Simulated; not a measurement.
## NaScSe$_{2}$ from a semilocal functional to hybrids

```cif
data_structure
_symmetry_space_group_name_H-M 'R-3m:H'
_symmetry_Int_Tables_number 166
_cell_length_a 3.9213
_cell_length_b 3.9213
_cell_length_c 20.6844
_cell_angle_alpha 90.000
_cell_angle_beta 90.000
_cell_angle_gamma 120.000
_cell_volume 275.45
loop_
_atom_site_label
_atom_site_type_symbol
_atom_site_symmetry_multiplicity
_atom_site_Wyckoff_symbol
_atom_site_fract_x
_atom_site_fract_y
_atom_site_fract_z
_atom_site_occupancy
Na1 Na 3 b 0.66667 0.33333 0.83333 1
Sc1 Sc 3 a 0.00000 0.00000 0.00000 1
Se1 Se 6 c 0.33333 0.66667 0.92671 1
```

All runs: unnamed code, plane waves and PAW, scalar-relativistic (no spin–orbit coupling), 4×4×4 k-mesh, Gaussian smearing of 0.05 eV, no spin polarisation. Semilocal reference PBE: gap 1.24 eV, pressure 1.0 GPa. The hybrids carry no U.

Problem. How do gap and pressure depend on the exact exchange?

Solution. 
| functional | gap | pressure (GPa) | cutoff (eV) | core-seconds |
| --- | --- | --- | --- | --- |
| PBE0-type hybrid with an exact-exchange fraction of 0.1 | 1.88 eV | 0.6 | 420 | 87 |
| PBE0-type hybrid with an exact-exchange fraction taken as 1/ε∞ | 2.14 eV | 0.5 | 420 | 500 |
| HSE06-type hybrid with an exact-exchange fraction of 0.45 and a screening parameter of 0.5 Å⁻¹ | 2.15 eV | 0.1 | 420 | 97 |
| HSE06 | 2.19 eV | 0.1 | 420 | 95 |
| PBE0 | 2.88 eV | 0.1 | 420 | 94 |
| revPBE0 | 2.94 eV | 1.3 | 420 | 100 |
| PBE0-type hybrid with an exact-exchange fraction of 0.4 | 3.92 eV | -0.4 | 420 | 99 |

In the PBE0 form the gap grows almost linearly with the exact-exchange fraction, by 0.67 eV for each tenth. HSE06 has the same quarter of exact exchange as PBE0 but screens its long-range part, and its gap is 0.69 eV narrower. The dielectric-dependent PBE0 form takes the fraction 0.139 = 1/ε∞, that is ε∞ = 7.2. On shared hosts the hybrid runs at the reference's cutoff took roughly 23 to 130 times the core time of the semilocal one on the same mesh, with some more bands.

Caveats: core times come from shared hosts and scatter; gaps are read on a coarse mesh; stress loosely converged; the cell was built on a prototype listed for this compound, which may not be its ambient form.

Hardware used for the timed runs behind this: 4 threads of Arm Neoverse V1. The machines were shared, and the program was a development build.
